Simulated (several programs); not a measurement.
## CsH (rocksalt) from semi-empirical methods to plane-wave DFT

CsH in the rocksalt structure, relaxed with r2SCAN in the unnamed code, was computed with several methods. The symmetry is Fm-3m (No. 225, cubic); a = 6.379 Å in the conventional setting, 32.44 Å³ an atom. Around Cs lie 6 H at 3.19 Å; around H lie 6 Cs at 3.19 Å. Calculated for a static, non-magnetic cell.

```yaml
crystal:
  lattice:
    - [0.00000, 3.18927, 3.18927]
    - [3.18927, 0.00000, 3.18927]
    - [3.18927, 3.18927, 0.00000]
  atoms:
    - { symbol: Cs, position: [0.00000, 0.00000, 0.00000] }
    - { symbol: H, position: [0.50000, 0.50000, 0.50000] }
```

Gaps and times are for a single point on this cell; volume and bulk modulus come from each method's own relaxation or energy curve at fixed shape. Times are rough, from shared hosts (Arm Neoverse V1; NVIDIA H100 80GB HBM3). PM6 (MOPAC), PM7 (MOPAC), GFN1-xTB (tblite), GFN2-xTB (tblite) treat a cluster of cells at its zone centre, which samples few k points: where these miss a band edge, the gap comes out too large for that reason alone. Gaps from k meshes are read at a limited set of points (mesh, symmetry points, PBE's band edges), so each method's own least gap may be somewhat smaller. xTB and the PM methods were fitted mostly to molecules, and can miss a solid's gap by electronvolts. Minimal bases can be far off for gaps. PBE/DZVP lies far from plane-wave PBE here, an effect of basis or sampling. Times of the plane-wave ladder aren't listed, since it ran on unlike processors and cards. GLLB-SC's gap includes the derivative discontinuity. G0W0 is at finite bands, cutoff and mesh. d marks a direct gap, i an indirect one (no mark: not told apart), a dash a value that wasn't computed or didn't pass its checks.

```csv
method,kind,gap (eV),own volume (Å³/atom),bulk modulus (GPa),atoms computed,processor time
PBEsol,semilocal,–,30.59,–,2,–
light PBE (260 eV and a coarse mesh),light plane-wave,2.32 d,33.32,9,2,0.62 s
PM7 (MOPAC),semi-empirical,7.46,–,–,cluster,–
PM6 (MOPAC),semi-empirical,4.25,–,–,cluster,–
PBE,semilocal,2.33 d,33.22,9,2,–
GFN1-xTB (tblite),tight binding,5.32,–,–,cluster,–
LDA,semilocal,1.96 d,28.37,–,2,–
GFN2-xTB (tblite),tight binding,4.39,–,–,cluster,–
r2SCAN,semilocal,2.68 d,32.44,10,2,–
GLLB-SC (GPAW),model potential,5.72,–,–,2,–
PBE/SZV (CP2K),small basis,0.21 d,–,–,2,–
G0W0@r2SCAN (180 eV screening cutoff),many-body,4.52,–,–,2,–
PBE+SOC,semilocal,2.33 d,–,–,2,–
PBE/DZVP (CP2K),small basis,1.91 d,–,–,2,–
G0W0@PBE0 (180 eV screening cutoff),many-body,5.10,–,–,2,–
G0W0@PBE (260 eV screening cutoff),many-body,4.25,–,–,2,–
PBE/single zeta (GPAW),small basis,2.29 d,–,–,2,–
G0W0@HSE06 (180 eV screening cutoff),many-body,4.84,–,–,2,–
G0W0@LDA (140 eV screening cutoff),many-body,4.00,–,–,2,–
PBE0,hybrid,3.97 d,–,–,2,–
HSE06,hybrid,3.26 d,32.85,–,2,–
Hartree-Fock,exact exchange,9.33 d,–,–,2,–
DDH-PBE0,hybrid,4.49 d,–,–,2,–
HSE06+SOC,hybrid,3.26 d,–,–,2,–
r2SCANh,hybrid,3.26 d,–,–,2,–
```

Against HSE06 (3.26 eV) and with closed or daggered gaps left aside, the nearest gap at the points sampled is that of r2SCANh (0.00 eV) and the farthest that of Hartree-Fock (+6.07 eV). HSE06 is only a yardstick of convenience, and nearness to it can be luck.

Volumes against r2SCAN's: PBEsol -5.7 %, light PBE (260 eV and a coarse mesh) +2.7 %, PBE +2.4 %, LDA -12.5 %, HSE06 +1.3 %.

Only the rows marked +SOC include spin-orbit coupling.
